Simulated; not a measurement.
All numbers below come from an electronic-structure code, DFT PBE, scalar-relativistic, plane waves, PAW. All cells share a 420 eV cutoff and Γ-centred k meshes spaced about 0.3 Å⁻¹ or finer (0.25 for metals, 2π included). No spin polarisation.

Relaxed structures of B5P, with energies over the first row. Coordination counts B atoms around P (those within 1.25 times the shortest such distance or 1.15 times the sum of covalent radii).

```tsv
#	form	sites	V (Å³/atom)	coordination	ΔE (meV/atom)
1	C2/m	B 8j, 4i, 8j; P 4i	8.7	P 7	0
2	P3m1	B 3d, 1c, 1c; P 1b	9.9	P 3	167
```

A further structure, relaxed alike:

```
B P
1.0
     4.27935    0.00000    0.00000
     0.00000    4.27935    0.00000
     0.00000    0.00000    4.41582
B P
5 1
Direct
  0.50000 0.50000 0.20927
  0.50000 0.19456 0.45500
  0.19456 0.50000 0.45500
  0.50000 0.80544 0.45500
  0.80544 0.50000 0.45500
  0.50000 0.50000 0.78073
```

Question: Where does it fall in the ranking, and at what energy?

Answer: It is the lowest, 48 meV/atom below row 1, with space group P4mm (No. 99) and 13.5 Å³/atom. Counting B atoms around P, this cell has P 5 and row 1 has P 7. This cell holds B–B nets (shortest 1.67 Å); row 1 holds B–B bonds in all directions (shortest 1.70 Å). Around B on a site of symmetry 4mm lie 4 B at 1.70 Å and 1 P at 1.89 Å; B on a site of symmetry m has 2 B at 1.67–1.70 Å, 2 B at 1.85 Å and 1 P at 1.94 Å; around P lie 5 B at 1.89–1.94 Å.

Even the lowest cell shown lies +0.10 eV/atom against the elements' standard structures at this level. No dispersion correction is applied, so the spacing and binding between layers, chains or molecules are poorly described (P3m1), and this can change margins and order among such cells. With atoms moved at random, the further cell came back. Row 1 and row 2 had no clear such test and can be saddle points. Some types were kept out of the candidates beforehand, so the set may lack a known form.

Wall time of the runs, where recorded: PBE cell relaxation (3 runs, 6 to 12 atoms), 38 s to 5.3 min each on one thread; PBE phonon run, 5.2 min on 3 threads. They ran on Intel Xeon at 2.5 GHz (Skylake/Cascade Lake). Launch command of the longest: `dft run input.yaml --threads 1 --pin off --max-ram 2560MiB --backend cpu --events-out ev --progress --plain --runs-dir out`. The times give a sense of scale, and aren't a controlled comparison. The hosts were shared, and the program was a development build.
